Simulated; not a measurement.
input.yaml

```yaml
crystal:
  lattice:
    - [2.702897619, 0.0, 0.0]
    - [0.0, 2.702897619, 0.0]
    - [0.0, 0.0, 2.702897619]
  atoms:
    - { symbol: Au, position: [0.0, 0.0, 0.0] }
hamiltonian:
  xc: rpbe
  pseudopotentials:
    kind: paw
    paw:
      Au: "pseudopotentials/Au.paw"
basis:
  ecutwfc: 420
  fft_grid_basis: typed
kpoints:
  mp_grid: { grid: [13, 13, 13], shift: [0, 0, 0] }
magnetization:
  spin_polarized: false
scf:
  occupations: { method: fermi_dirac, width: 0.1 }
  lower_state_search: "off"
output:
  stress: true
```

Terminal output

```
Engine: dft, aarch64-unknown-linux-gnu
Pseudopotentials: kind: paw
Pseudopotential: Au, paw, valence charge 19, recommended cutoff 420 eV (normal) 
Functional definition: RPBE
  parameter kappa = 0.804
  parameter beta = 0.06672455060314922
  exchange = rpbe_x(kappa = kappa, mu = beta*pi^2/3)
  correlation = pbe_c(beta = beta)
Crystal: 1 atoms, lattice volume = 19.746 Å³
Basis set: ecut = 420 eV, 389 PW (Γ)
Bands: 14, of which v1, the nominal top of the filled ones, is band 10 counted from 1 (9 counted from 0)
Symmetry: 48 space group operations
Space group: Pm-3m (ITA 221), of the structure as read, at distance tolerance 2.7e-5 Å
k-points: 84 of 2197
Non-local potential: Au, projectors of the file, l = 0: 3, l = 1: 2, l = 2: 2, l = 3: 1
PAW form: soft (Blöchl's): semilocal exchange-correlation on the pseudo side does not see the compensation charge
PAW frozen core: Au, regenerated for the run's functional, and the local potential with it (the file was generated under x = pbe(κ = 0.804, μ = 0.2195149727645171), c = pbe(β = 0.06672455060314922))
PAW one-centre angular grid: Au, 590 points (default); XC on 64 Gauss nodes
Initial density: superposition of atomic densities (neutral atoms: chi_scale 0, normalization atom), corrected by the library's trained network
Initial wavefunctions: pseudopotential atomic-orbital guess
Functional: x = rpbe, c = pbe(β = 0.06672455060314922)
SCF iter   1: F=—  HF=-13163.272957 eV  |F-HF|=—  |Δ(HF+E_count)|=         —  Δρ=7.86e-3  dr2=1.14e-2  ethr=1.77e-3  ⟨swp⟩=5.0  Hψ=6067  notcnv=0
SCF iter   2: F=—  HF=-13163.270578 eV  |F-HF|=—  |Δ(HF+E_count)|=   2.38e-3  Δρ=2.88e-3  dr2=1.18e-3  ethr=6.00e-5  ⟨swp⟩=2.6  Hψ=2452  notcnv=0
SCF iter   3: F=—  HF=-13163.270262 eV  |F-HF|=—  |Δ(HF+E_count)|=   3.16e-4  Δρ=1.09e-3  dr2=5.39e-5  ethr=6.20e-6  ⟨swp⟩=2.1  Hψ=1623  notcnv=0
SCF iter   4: F=—  HF=-13163.270300 eV  |F-HF|=—  |Δ(HF+E_count)|=   3.77e-5  Δρ=5.75e-5  dr2=5.85e-7  ethr=2.84e-7  ⟨swp⟩=2.0  Hψ=1768  notcnv=0
iter 5 did not close the SCF: its close was put off for the readings that it lacked (scf_convergence_deferred on its scf_iter line)
SCF iter   5: F=-13163.270301 eV  HF=-13163.270301 eV  |F-HF|=3.22e-9  |Δ(HF+E_count)|=   8.03e-7  Δρ=1.61e-5  dr2=1.85e-8  ethr=3.08e-9  ⟨swp⟩=2.0  Hψ=1609  notcnv=0
SCF iter   6: F=-13163.270301 eV  HF=-13163.270301 eV  |F-HF|=1.15e-10  |Δ(HF+E_count)|=   9.66e-9  Δρ=2.37e-6  dr2=2.45e-10  ethr=9.75e-11  ⟨swp⟩=2.0  Hψ=3693  notcnv=0
SCF 1 converged in 6 iterations: F = -13163.270301 eV  dr2 = 2.45e-10
SCF converged after 6 iterations
Free energy (F): -13163.270301 eV
Harris-Foulkes:  -13163.270301 eV  (|F-HF|=1.15e-10)
Internal energy: -13163.259751 eV  (E = F + TS)
E sigma→0 (E₀):  -13163.265026 eV
Entropy (-TS):   -0.010550 eV (-10.550 meV/atom)
Fermi energy:    16.637665 eV
--- Per-component energies (eV) ---
  E_band       = -269.542455
  E_kinetic    = 605.612954
  E_local      = -2016.972167  (includes V_loc(G=0)·N_el)
  E_nonlocal   = 73.156297
  E_hartree    = 852.501249
  E_xc         = -228.304317
  E_vxc        = -275.145129  (∫ρ·V_xc dr)
  E_paw        = -9720.831599  (= ΣΔE_a)
  E_vpaw       = -361.198128  (= ΣTr[D̂ρ^β])
  E_aug_tail   = 0.001426  (compensation charges beyond the density's cutoff)
  E_ewald      = -2728.376389
  E_core_change = -0.047204  (= ΣΔE_core)
  E_smearing   = -0.010550  (= −TS)
  E_closure    = 0.000000  (closes the sum)
  Σ components = -13163.270301   (vs F -13163.270301, Δ=0.00e0)
--- Stress (GPa, compression-positive) ---
        9.560717      -0.000000       0.000000
       -0.000000       9.560717       0.000000
        0.000000       0.000000       9.560717
  P = ⅓ Tr σ = 9.5607 GPa (95.607 kbar)
```

Timing: the RPBE equation of state behind this took 0.67 s of wall time on 2 threads (processor not recorded). The program was a development build.
